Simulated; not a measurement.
SiSn7, before and after

Recipe of this trial structure of SiSn7: random cell by space group and Wyckoff sites (P6/mmm, No. 191). The dimensions are guesses.

start.xyz

```xyz
8
Lattice="6.5903 0.0000 0.0000 -3.2951 5.7073 0.0000 0.0000 0.0000 5.5312" Properties=species:S:1:pos:R:3 pbc="T T T"
Si    0.0000    0.0000    0.0000
Sn    3.2951    0.0000    2.7656
Sn   -1.6476    2.8537    2.7656
Sn    1.6476    2.8537    2.7656
Sn    0.0000    0.0000    2.7656
Sn    3.2951    0.0000    0.0000
Sn   -1.6476    2.8537    0.0000
Sn    1.6476    2.8537    0.0000
```

Method: DFT PBE, scalar-relativistic, plane waves, PAW. Cutoff 420 eV, Gaussian smearing, Γ-centred meshes. Cell and atoms relax first on a coarse mesh, the cell is then made exact in the group found at 0.06 to 0.08 Å, and last on a converged mesh; the steps can't lower the symmetry of their start. No spin polarisation.

end.xyz

```xyz
8
Lattice="6.4198 0.0000 0.0000 -3.2099 5.5597 0.0000 0.0000 0.0000 6.0367" Properties=species:S:1:pos:R:3 pbc="T T T"
Si    0.0000    0.0000    0.0000
Sn    3.2099    0.0000    3.0183
Sn   -1.6049    2.7799    3.0183
Sn    1.6049    2.7799    3.0183
Sn    0.0000    0.0000    3.0183
Sn    3.2099    0.0000    0.0000
Sn   -1.6049    2.7799    0.0000
Sn    1.6049    2.7799    0.0000
```

The symmetry stays P6/mmm (No. 191). The volume per atom grows by 3.6 %, from 26.0 to 26.9 Å³. The shortest distance goes from 2.77 Å (Si–Sn and Sn–Sn) to 3.02 Å (Si–Sn and Sn–Sn). The ratio c/a of the conventional cell changes by a factor of 1.12.

```yaml
Volume_per_atom: 26.93 Å³
Density: 6.62 g/cm³
Energy_over_the_elements: +0.16 eV/atom
Gap_on_the_6×6×6_mesh_of_the_8-atom_cell: 0 eV (a metal)
```

Formation energies are uncorrected and refer to the elements' standard structures at the same level. The references include grey tin. A positive value: parting into the elements would lower its energy.

The last run used Gaussian smearing of 0.10 eV. Symmetry constrained the relaxation, so the result can be a saddle point. Another cell of the same search, in P-43m, lies 96 meV/atom lower, so this cell isn't the stable form at this level.

Cost: 3 of the runs behind this (PBE cell relaxation; inputs of 8 atoms) took 37 s to 2.2 min of wall time each, on one thread of Intel Xeon Platinum 8259CL (Skylake/Cascade Lake). Launch command: `dft run input.yaml --threads 1 --pin off --max-ram 2560MiB --backend cpu --events-out ev --progress --plain --runs-dir out`. The hosts were shared, so the times are rough. The program was a development build.
